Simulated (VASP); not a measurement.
# HfN (Pm-3m) in VASP: a series of runs

One crystal, HfN, is run at these levels: PBE; tasks: single point, relaxation of cell and atoms.

Program: VASP 6.6.1. These are calculated values, not measurements. Logs are shortened: lines on timing, memory, paths and dates and some standing lists are left out, and cuts for length are marked.

### Step 1. The cell of the first run

Symmetry: Pm-3m, No. 221, cubic system. The conventional cell has a = 2.825 Å, b = 2.825 Å, c = 2.825 Å, α = 90.00°, β = 90.00°, γ = 90.00°. Around Hf (site symmetry m-3m) lie 8 N at 2.45 Å. N (site symmetry m-3m) is surrounded by 8 Hf at 2.45 Å.

The cell was built by a generator and needn't be a form met in nature.

### Step 2. Single point, PBE (random cell by space group and Wyckoff sites (Pm-3m, No. 221))

INCAR

```
SYSTEM = HfN
PREC = Accurate
ENCUT = 520
EDIFF = 1E-6
ISMEAR = 0
SIGMA = 0.1
LREAL = .FALSE.
LASPH = .TRUE.
NELM = 80
ALGO = Fast
ISIF = 2
LWAVE = .FALSE.
LCHARG = .FALSE.
GGA = PE
NBANDS = 14
```

KPOINTS

```
Automatic mesh
0
G
  20 20 20
  0 0 0
```

POSCAR

```
HfN
1.0
    2.8250262119      0.0000000000      0.0000000000
    0.0000000000      2.8250262119      0.0000000000
    0.0000000000      0.0000000000      2.8250262119
Hf N
1 1
Direct
    0.0000000000      0.0000000000      0.0000000000
    0.5000000000      0.5000000000      0.5000000000
```

Potentials or basis: VASP PAW PBE potentials, release 64 (Hf_pv, N).

Started as:

```bash
cat potpaw_PBE.64/Hf_pv/POTCAR potpaw_PBE.64/N/POTCAR > POTCAR
mpirun -np 1 vasp_std > vasp.out
```

OUTCAR:

```text
SYSTEM = HfN
   PREC = Accurate
   ENCUT = 520
   EDIFF = 1E-6
   ISMEAR = 0
   LREAL = .FALSE.
   LASPH = .TRUE.
   NELM = 80
   ISIF = 2
   GGA = PE

 ion  position               nearest neighbor table
   1  0.000  0.000  0.000-   2 2.45   2 2.45   2 2.45   2 2.45   2 2.45   2 2.45   2 2.45   2 2.45

   2  0.500  0.500  0.500-   1 2.45   1 2.45   1 2.45   1 2.45   1 2.45   1 2.45   1 2.45   1 2.45

  LATTYP: Found a simple cubic cell.
 ALAT       =     2.8250262119

  Lattice vectors:

 A1 = (   2.8250262119,   0.0000000000,   0.0000000000)
 A2 = (   0.0000000000,   2.8250262119,   0.0000000000)
 A3 = (   0.0000000000,   0.0000000000,   2.8250262119)

Analysis of symmetry for initial positions (statically):
=====================================================================
 Subroutine PRICEL returns:
 Original cell was already a primitive cell.

 Routine SETGRP: Setting up the symmetry group for a
 simple cubic supercell.

 Subroutine GETGRP returns: Found 48 space group operations
 (whereof 48 operations were pure point group operations)
 out of a pool of 48 trial point group operations.

The static configuration has the point symmetry O_h .

Analysis of symmetry for dynamics (positions and initial velocities):
=====================================================================
 Subroutine PRICEL returns:
 Original cell was already a primitive cell.

 Routine SETGRP: Setting up the symmetry group for a
 simple cubic supercell.

 Subroutine GETGRP returns: Found 48 space group operations
 (whereof 48 operations were pure point group operations)
 out of a pool of 48 trial point group operations.

The dynamic configuration has the point symmetry O_h .

 Subroutine INISYM returns: Found 48 space group operations
 (whereof 48 operations are pure point group operations),
 and found     1 'primitive' translations

----------------------------------------------------------------------------------------

                                     Primitive cell

  volume of cell :      22.5459

  direct lattice vectors                    reciprocal lattice vectors
     2.825026212  0.000000000  0.000000000     0.353979016  0.000000000  0.000000000
     0.000000000  2.825026212  0.000000000     0.000000000  0.353979016  0.000000000
     0.000000000  0.000000000  2.825026212     0.000000000  0.000000000  0.353979016

  length of vectors
     2.825026212  2.825026212  2.825026212     0.353979016  0.353979016  0.353979016

  position of ions in fractional coordinates (direct lattice)
     0.000000000  0.000000000  0.000000000
     0.500000000  0.500000000  0.500000000

  ion indices of the primitive-cell ions
   primitive index   ion index
                 1           1
                 2           2

----------------------------------------------------------------------------------------

 KPOINTS: Automatic mesh

Automatic generation of k-mesh.
 Grid dimensions read from file:
 generate k-points for:   20   20   20

 Generating k-lattice:

  Cartesian coordinates                     Fractional coordinates (reciprocal lattice)
     0.017698951  0.000000000  0.000000000     0.050000000  0.000000000  0.000000000
     0.000000000  0.017698951  0.000000000     0.000000000  0.050000000  0.000000000
     0.000000000  0.000000000  0.017698951     0.000000000  0.000000000  0.050000000

  Length of vectors
     0.017698951  0.017698951  0.017698951

  Shift w.r.t. Gamma in fractional coordinates (k-lattice)
     0.000000000  0.000000000  0.000000000

 Subroutine IBZKPT returns following result:
 ===========================================

 Found    286 irreducible k-points:

 Following reciprocal coordinates:
            Coordinates               Weight
  0.000000  0.000000  0.000000      1.000000
  0.050000  0.000000  0.000000      6.000000
  0.100000  0.000000  0.000000      6.000000
  0.150000  0.000000  0.000000      6.000000
  0.200000  0.000000  0.000000      6.000000
  0.250000  0.000000  0.000000      6.000000
[... 16 lines left out ...]
  0.150000  0.100000  0.000000     24.000000
  0.200000  0.100000  0.000000     24.000000
 [... further k-points ...]
   k-points           NKPTS =    286   k-points in BZ     NKDIM =    286   number of bands    NBANDS=     14
   number of dos      NEDOS =    301   number of ions     NIONS =      2
   total plane-waves  NPLWV =  13824
   dimension x,y,z NGX =    24 NGY =   24 NGZ =   24
   dimension x,y,z NGXF=    48 NGYF=   48 NGZF=   48
   ions per type =               1   1
   NGX,Y,Z   is equivalent  to a cutoff of  14.12, 14.12, 14.12 a.u.
   NGXF,Y,Z  is equivalent  to a cutoff of  28.25, 28.25, 28.25 a.u.
 SYSTEM =  HfN
   PREC   = accura    normal or accurate (medium, high low for compatibility)
   ISTART =      0    job   : 0-new  1-cont  2-samecut
   ICHARG =      2    charge: 1-file 2-atom 10-const
   ISPIN  =      1    spin polarized calculation?
   LNONCOLLINEAR =      F non collinear calculations
   LSORBIT =      F    spin-orbit coupling
   LASPH  =      T    aspherical Exc in radial PAW
   ENCUT  =  520.0 eV  38.22 Ry    6.18 a.u.   5.25  5.25  5.25*2*pi/ulx,y,z
   NELM   =     80;   NELMIN=  2; NELMDL= -5     # of ELM steps
   EDIFF  = 0.1E-05   stopping-criterion for ELM
   LREAL  =      F    real-space projection
   EDIFFG = 0.1E-04   stopping-criterion for IOM
   NSW    =      0    number of steps for IOM
   IBRION =     -1    ionic relax: 0-MD 1-quasi-New 2-CG
   NFREE  =      0    steps in history (QN), initial steepest desc. (CG)
   ISIF   =      2    stress and relaxation
   ISYM   =      2    0-nonsym 1-usesym 2-fastsym
   POTIM  = 0.5000    time-step for ionic-motion
   TEBEG  =    0.0;   TEEND  =   0.0 temperature during run
   PSTRESS=    0.0 pullay stress
   NELECT =      15.0000    total number of electrons
   NUPDOWN=      -1.0000    fix difference up-down
   EMIN   =  10.00;   EMAX   =-10.00  energy-range for DOS
   EFERMI =   0.00;   METHOD = LEGACY
   ISMEAR =     0;   SIGMA  =   0.10  broadening in eV -4-tet -1-fermi 0-gaus
   EFERMI_NEDOS =   21; number of points for ismear=-14 and -15
   IALGO  =     68    algorithm
   IMIX   =      4    mixing-type and parameters
     AMIX     =   0.40;   BMIX     =  1.00
     AMIX_MAG =   1.60;   BMIX_MAG =  1.00
  volume/ion in A,a.u.               =      11.27        76.07
  Fermi-wavevector in a.u.,A,eV,Ry     =   1.429166  2.700733 27.790122  2.042516
  Thomas-Fermi vector in A             =   2.549149
   LORBIT       =      0    0 simple, 1 ext, 2 COOP (PROOUT), +10 PAW based schemes
   GGA     = PE    functional components
   LHFCALC =     F    Hartree Fock is set to
   AEXX    =    0.0000 exact exchange contribution
   IVDW    =     0    specifies the selected vdW correction
   LEPSILON=     F    determine dielectric tensor
   LRPA    =     F    only Hartree local field effects (RPA)
 non-spin polarized calculation
 RMM-DIIS sequential band-by-band and
 Gauss-broadening in eV      SIGMA  =   0.10
  energy-cutoff  :      520.00
  volume of cell :       22.55
 maximum number of plane-waves:       627
 NGX is ok and might be reduce to    24
   NGX = 11   NGY = 11   NGZ = 11

 number of electron      15.0000000 magnetization

 Free energy of the ion-electron system (eV)
  ---------------------------------------------------
  ext. energy  EPLUGINS =         0.00000000
  ---------------------------------------------------
  free energy    TOTEN  =       -19.76934084 eV

  energy without entropy =      -19.76293984  energy(sigma->0) =      -19.76614034

 E-fermi :   7.3659     XC(G=0): -12.9304

 val. band max:        7.3632940420   @ k =   0.4000   0.1500   0.1500
 cond. band min:       7.3677503193   @ k =   0.3500   0.2500   0.0500
 fundamental gap:      0.0044562773
 Fermi energy:         7.3658863888

 k-point     1 :       0.0000    0.0000    0.0000
  band No.  band energies     occupation
      1     -22.7702      2.00000
      2     -22.7702      2.00000
      3     -22.7702      2.00000
      4      -8.7071      2.00000
      5       5.0116      2.00000
      6       5.0116      2.00000
      7       6.3331      2.00000
      8       6.3331      2.00000
      9       6.3331      2.00000
     10      10.7333      0.00000
     11      13.7715      0.00000
     12      13.7715      0.00000
     13      13.7715      0.00000
     14      20.4465      0.00000

 k-point     2 :       0.0500    0.0000    0.0000
  band No.  band energies     occupation
      1     -22.8063      2.00000
      2     -22.7670      2.00000
      3     -22.7670      2.00000
      4      -8.6582      2.00000
      5       4.8747      2.00000
      6       5.0365      2.00000
      7       6.2926      2.00000
      8       6.2926      2.00000
      9       6.3901      2.00000
     10      10.9192      0.00000
     11      13.7806      0.00000
     12      13.7806      0.00000
     13      13.7852      0.00000
     14      20.4466      0.00000

 k-point     3 :       0.1000    0.0000    0.0000
  band No.  band energies     occupation
      1     -22.9101      2.00000
      2     -22.7579      2.00000
      3     -22.7579      2.00000
      4      -8.5154      2.00000
      5       4.4377      2.00000
      6       5.1096      2.00000
      7       6.1756      2.00000
      8       6.1756      2.00000
      9       6.6621      2.00000
     10      11.3989      0.00000
     11      13.8099      0.00000
     12      13.8099      0.00000
     13      13.8254      0.00000
     14      20.4464      0.00000

 k-point     4 :       0.1500    0.0000    0.0000
  band No.  band energies     occupation
      1     -23.0681      2.00000
      2     -22.7437      2.00000
      3     -22.7437      2.00000
      4      -8.2894      2.00000
      5       3.7699      2.00000
      6       5.2270      2.00000
      7       5.9959      2.00000
      8       5.9959      2.00000
      9       7.2109      1.97166
     10      12.0324      0.00000
     11      13.8640      0.00000
     12      13.8640      0.00000
     13      13.8889      0.00000
     14      23.1042      0.00000

 k-point     5 :       0.2000    0.0000    0.0000
  band No.  band energies     occupation
      1     -23.2615      2.00000
      2     -22.7258      2.00000
      3     -22.7258      2.00000
      4      -7.9958      2.00000
      5       2.9945      2.00000
      6       5.3811      2.00000
      7       5.7737      2.00000
      8       5.7737      2.00000
      9       8.0009      0.00000
     10      12.7184      0.00000
     11      13.9462      0.00000
[... 276 lines left out ...]
 k-point    22 :       0.1000    0.1000    0.0000
  band No.  band energies     occupation
      1     -22.9123      2.00000
      2     -22.8806      2.00000
      3     -22.7459      2.00000
      4      -8.3370      2.00000
      5       4.4569      2.00000
      6       4.5860      2.00000
      7       5.9875      2.00000
      8       6.0621      2.00000
      9       7.2711      1.82000
     10      11.6679      0.00000
     11      13.3632      0.00000
     12      13.9884      0.00000
     13      14.2821      0.00000
     14      20.4464      0.00000

 k-point    23 :       0.1500    0.1000    0.0000
  band No.  band energies     occupation
      1     -23.0555      2.00000
      2     -22.8779      2.00000
      3     -22.7319      2.00000
      4      -8.1275      2.00000
      5       3.8048      2.00000
      6       4.6385      2.00000
      7       5.9277      2.00000
      8       6.1053      2.00000
      9       7.7216      0.00000
     10      11.9375      0.00000
     11      13.2043      0.00000
     12      14.2141      0.00000
     13      14.4624      0.00000
     14      23.1677      0.00000

 k-point    24 :       0.2000    0.1000    0.0000
  band No.  band energies     occupation
      1     -23.2461      2.00000
      2     -22.8589      2.00000
      3     -22.7141      2.00000
      4      -7.8568      2.00000
      5       3.0444      2.00000
      6       4.7157      2.00000
      7       5.7551      2.00000
      8       6.2055      2.00000
      9       8.3636      0.00000
     10      12.2356      0.00000
     11      13.1173      0.00000
     12      14.5156      0.00000
     13      14.5888      0.00000
     14      22.3636      0.00000

 [... further k-points ...]

------------------------ aborting loop because EDIFF is reached ----------------------------------------

  FORCE on cell =-STRESS in cart. coord.  units (eV):
  Direction    XX          YY          ZZ          XY          YZ          ZX
  --------------------------------------------------------------------------------------
  -------------------------------------------------------------------------------------
  Total       -0.3684049     -0.3684049     -0.3684049     -0.0000000     -0.0000000     -0.0000000
  in kB      -26.1799301    -26.1799301    -26.1799301     -0.0000000     -0.0000000     -0.0000000
  external PRESSURE =     -26.1799301 kB  Pullay stress =       0.0000000 kB

 VOLUME and BASIS-vectors are now :
 -----------------------------------------------------------------------------
  energy-cutoff  :      520.00
  volume of cell :       22.55
      direct lattice vectors                 reciprocal lattice vectors
     2.825026212  0.000000000  0.000000000     0.353979016  0.000000000  0.000000000
     0.000000000  2.825026212  0.000000000     0.000000000  0.353979016  0.000000000
     0.000000000  0.000000000  2.825026212     0.000000000  0.000000000  0.353979016

 POSITION                                       TOTAL-FORCE (eV/Angst)
 -----------------------------------------------------------------------------------
      0.00000      0.00000      0.00000         0.000000      0.000000      0.000000
      1.41251      1.41251      1.41251         0.000000      0.000000      0.000000
 -----------------------------------------------------------------------------------
    total drift:                                0.000000      0.000000     -0.000000

  FREE ENERGIE OF THE ION-ELECTRON SYSTEM (eV)
  ---------------------------------------------------
  free  energy   TOTEN  =       -19.7693408369 eV

  energy  without entropy=      -19.7629398394  energy(sigma->0) =      -19.76614034
```

Run time: 35 s. Hardware: 1 thread of Intel Xeon Platinum 8559C (Emerald Rapids), shared host; peak memory 0.21 GiB.

Results:

```yaml
Free_energy: -19.7693 eV
Pressure: -2.6 GPa
Band_gap_on_the_k_mesh: none (metal or under the smearing width)
```

### Step 3. Relaxation of cell and atoms, PBE (random cell by space group and Wyckoff sites (Pm-3m, No. 221))

INCAR

```
PREC     = Accurate       # precision mode
ENCUT    = 600            # plane-wave cutoff, eV
EDIFF    = 1E-6           # SCF threshold, eV
ISMEAR   = 0              # smearing method
SIGMA    = 0.1            # smearing width, eV
LREAL    = F              # projectors in reciprocal space
LASPH    = T              # aspherical terms in the spheres
NELM     = 60             # most SCF steps
ALGO     = Normal         # electronic algorithm
ISIF     = 3              # what is computed and relaxed
LWAVE    = F              # write WAVECAR
LCHARG   = F              # write CHGCAR
GGA      = PE             # functional
IBRION   = 2              # ionic algorithm
NSW      = 100            # ionic steps
EDIFFG   = -0.01          # ionic threshold
```

KPOINTS

```
regular mesh
0
Gamma
  20 20 20
```

POSCAR

```
HfN
1.0
    2.8275437987      0.0000000000      0.0000000000
    0.0000000000      2.8275437987      0.0000000000
    0.0000000000      0.0000000000      2.8275437987
Hf N
1 1
Direct
    0.0000000000      0.0000000000      0.0000000000
    0.5000000000      0.5000000000      0.5000000000
```

Potentials or basis: VASP PAW PBE potentials, release 64 (Hf_pv, N).

Started as:

```bash
cat potpaw_PBE.64/Hf_pv/POTCAR potpaw_PBE.64/N/POTCAR > POTCAR
mpirun -np 1 vasp_std > vasp.out
```

It took 47 s on 1 thread of Intel Xeon Platinum 8559C (Emerald Rapids), shared host; peak memory 0.22 GiB.

Results (log left out):

```
Free energy                            : -19.7737 eV
Relaxed volume                         : 11.14 Å³/atom
Relaxed cell                           : a = 2.814 Å, b = 2.814 Å, c = 2.814 Å, α = 90.00°, β = 90.00°, γ = 90.00°
Space group after relaxing (to 0.05 Å) : Pm-3m (No. 221)
Energy gained by relaxing              : 1.7 meV/atom
Ionic steps                            : 3
Pressure after relaxing                : 0.0 GPa
Band gap on the k mesh                 : none (metal or under the smearing width)
```

Step by step:
```tsv
step	energy change (eV)	largest force (eV/Å)	pressure (GPa)	volume (Å³)
1	0.0000	0.0000	-3.35	22.61
2	0.0032	0.0000	4.96	21.84
3	-0.0034	0.0000	-0.01	22.28
```

Final structure:
```
Hf N
1.0
     2.81401    0.00000    0.00000
     0.00000    2.81401    0.00000
     0.00000    0.00000    2.81401
Hf N
1 1
Direct
  0.00000 0.00000 0.00000
  0.50000 0.50000 0.50000
```

Levels at points of the mesh, in eV from the Fermi level:
```
           k point  band 6  band 7  band 8  band 9  band 10  band 11
(0.00, 0.00, 0.00)   -2.40   -1.04   -1.04   -1.04     3.52     6.49
(0.50, 0.00, 0.00)   -2.61   -2.61   -1.16    5.81     7.12     7.26
(0.50, 0.50, 0.00)   -3.96   -1.37   -0.49    2.71     3.17     3.17
(0.50, 0.50, 0.50)   -6.80   -6.80    7.94    7.94     7.94     9.68
```

Spin-orbit coupling is left out, which matters for the levels of Hf.

### Step 4. Single point, PBE (random cell by space group and Wyckoff sites (Pm-3m, No. 221))

INCAR

```
SYSTEM = HfN
PREC = Accurate ; ENCUT = 520
EDIFF = 1E-6 ; ISMEAR = 0
SIGMA = 0.1 ; LREAL = .False.
LASPH = .True. ; NELM = 80
ALGO = Normal ; ISIF = 2
LWAVE = .False. ; LCHARG = .True.
GGA = PE ; LELF = .True.
LVHAR = .True. ; NBANDS = 14
```

KPOINTS

```
Automatic mesh
0
Gamma
  6 6 6
  0 0 0
```

POSCAR

```
HfN
1.0
    3.1216498000      0.0000000000      0.0000000000
    0.0000000000      3.1216498000      0.0000000000
    0.0000000000      0.0000000000      3.1216498000
Hf N
1 1
Direct
    0.0000000000      0.0000000000      0.0000000000
    0.5000000000      0.5000000000      0.5000000000
```

Started as:

```bash
cat potpaw_PBE.64/Hf_pv/POTCAR potpaw_PBE.64/N/POTCAR > POTCAR
mpirun -np 1 vasp_std > vasp.out
```

Run time: 7.3 s. Hardware: 1 thread of Intel Xeon Platinum 8559C (Emerald Rapids), shared host; peak memory 0.14 GiB.

Results (log left out):

| Quantity | Value |
| --- | --- |
| Free energy | -18.5064 eV |
| Pressure | -37.5 GPa |
| Band gap on the k mesh | none (metal or under the smearing width) |

Levels at points of the mesh, in eV from the Fermi level:
```csv
k point,band 4,band 5,band 6,band 7,band 8,band 9,band 10,band 11,band 12,band 13
"(0.00, 0.00, 0.00)",-14.40,-1.63,-1.63,-0.99,-0.99,-0.99,0.13,4.43,4.43,4.43
"(0.50, 0.00, 0.00)",-13.11,-6.27,-1.93,-1.93,-0.83,3.81,4.78,4.91,4.91,5.75
"(0.50, 0.50, 0.00)",-13.05,-3.41,-3.41,-1.38,-0.44,1.32,2.35,2.35,6.18,8.52
"(0.50, 0.50, 0.50)",-12.22,-4.90,-4.90,-4.90,5.31,5.31,5.31,6.36,6.62,6.62
```

Caveat: the pressure on the cell as given is tens of GPa. Spin-orbit coupling is left out, which matters for the levels of Hf.

### Step 5. Summary

```csv
task,cell,k mesh,cutoff (eV),gap on the mesh (eV),pressure (GPa)
single point,"random cell by space group and Wyckoff sites (Pm-3m, No. 221)",20 × 20 × 20,520,none,-2.6
relaxation of cell and atoms,"relaxed from: random cell by space group and Wyckoff sites (Pm-3m, No. 221)",20 × 20 × 20,600,none,0.0
single point,"random cell by space group and Wyckoff sites (Pm-3m, No. 221)",6 × 6 × 6,520,none,-37.5
```

Alike in all rows: level PBE; potentials or basis VASP PAW PBE potentials, release 64 (Hf_pv, N); no spin polarisation; smearing gaussian 0.1 eV.

Caveats: the pressure on the cell as given is tens of GPa (some runs).

Total energies depend on the potentials used, so only differences within one code and one set of settings carry meaning.
